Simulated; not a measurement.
Computed with an electronic-structure code, DFT PBE, scalar-relativistic, plane waves, PAW. Settings: cutoff 420 eV, Γ-centred meshes spaced at most about 0.3 Å⁻¹, and about 0.25 Å⁻¹ or finer for metals (2π included), Gaussian smearing. No spin polarisation.

Each guess is relaxed in cell and atoms at zero pressure, on a coarse mesh first where it starts far from rest and then on a converged one. The steps can't lower the symmetry of the start, but it can rise. Energies are static (0 K, no zero-point motion).

Two unrelaxed guesses for TiSi8Mo3:

A.

```cif
data_structure
_symmetry_space_group_name_H-M 'C222'
_symmetry_Int_Tables_number 21
_cell_length_a 4.9759
_cell_length_b 8.5861
_cell_length_c 8.8853
_cell_angle_alpha 90.000
_cell_angle_beta 90.000
_cell_angle_gamma 90.000
_cell_volume 379.61
loop_
_atom_site_label
_atom_site_type_symbol
_atom_site_symmetry_multiplicity
_atom_site_Wyckoff_symbol
_atom_site_fract_x
_atom_site_fract_y
_atom_site_fract_z
_atom_site_occupancy
Ti1 Ti 2 b 0.50000 0.00000 0.00000 1
Si1 Si 4 g 0.50000 0.33300 0.00000 1
Si2 Si 4 h 0.50000 0.83300 0.50000 1
Si3 Si 8 l 0.25000 0.91700 0.25000 1
Mo1 Mo 2 d 0.00000 0.00000 0.50000 1
Mo2 Mo 4 k 0.25000 0.25000 0.25000 1
```

B.

```cif
data_structure
_symmetry_space_group_name_H-M 'Cmmm'
_symmetry_Int_Tables_number 65
_cell_length_a 4.7808
_cell_length_b 8.3044
_cell_length_c 9.5615
_cell_angle_alpha 90.000
_cell_angle_beta 90.000
_cell_angle_gamma 90.000
_cell_volume 379.61
loop_
_atom_site_label
_atom_site_type_symbol
_atom_site_symmetry_multiplicity
_atom_site_Wyckoff_symbol
_atom_site_fract_x
_atom_site_fract_y
_atom_site_fract_z
_atom_site_occupancy
Ti1 Ti 2 a 0.00000 0.00000 0.00000 1
Si1 Si 4 i 0.00000 0.33300 0.00000 1
Si2 Si 8 n 0.50000 0.33300 0.75000 1
Si3 Si 4 j 0.00000 0.33300 0.50000 1
Mo1 Mo 4 l 0.50000 0.00000 0.75000 1
Mo2 Mo 2 d 0.00000 0.00000 0.50000 1
```

Task: Where do they end, and which end is lower?

Result: B ends lower, by 19 meV/atom. A: C222 at 15.8 Å³/atom → C222 at 13.8 Å³/atom; B: Cmmm at 15.8 Å³/atom → Cmmm at 13.7 Å³/atom. Counting Si atoms around Mo and Ti (those within 1.25 times the shortest such distance or 1.15 times the sum of covalent radii, 1.27 where that leaves under three; a plus sign parts nearer from farther groups), the end of A has Ti 8+2, Mo 10 and the end of B has Ti 10, Mo 10. The end of A holds Si–Si bonds in all directions (shortest 2.48 Å); in the end of B the shortest Si–Si distance is 2.62 Å, near bonding range too. End of A. Conventional cell: a = 4.646 Å, b = 8.265 Å, c = 8.597 Å. Around Ti lie 8 Si at 2.55–2.64 Å, 2 Si at 2.88 Å and 4 Mo at 3.19 Å; Si on a site of symmetry 2 is surrounded by 3 Si at 2.48–2.51 Å, 2 Mo at 2.57 Å, 2 Ti at 2.64 Å, 2 Si at 2.83 Å, 1 Ti at 2.88 Å and 4 Si at 3.15–3.24 Å; Mo on a site of symmetry 222 is surrounded by 10 Si at 2.56–2.80 Å and 4 Mo at 3.21 Å; 3 more sites not described. End of B. Conventional cell: a = 4.567 Å, b = 7.928 Å, c = 9.100 Å. Ti is surrounded by 10 Si at 2.62–2.64 Å and 4 Mo at 3.23 Å; Si on a site of symmetry m2m has 5 Si at 2.63–2.66 Å, 3 Ti at 2.63–2.64 Å, 2 Mo at 2.64 Å and 4 Si at 3.22 Å; Mo on a site of symmetry mm2 is surrounded by 10 Si at 2.62–2.65 Å, 2 Mo at 3.22 Å and 2 Ti at 3.23 Å; 3 more sites not described.

Ends held by symmetry can be saddle points. The k mesh leaves some 4 meV/atom of noise in the energy of each metallic cell.
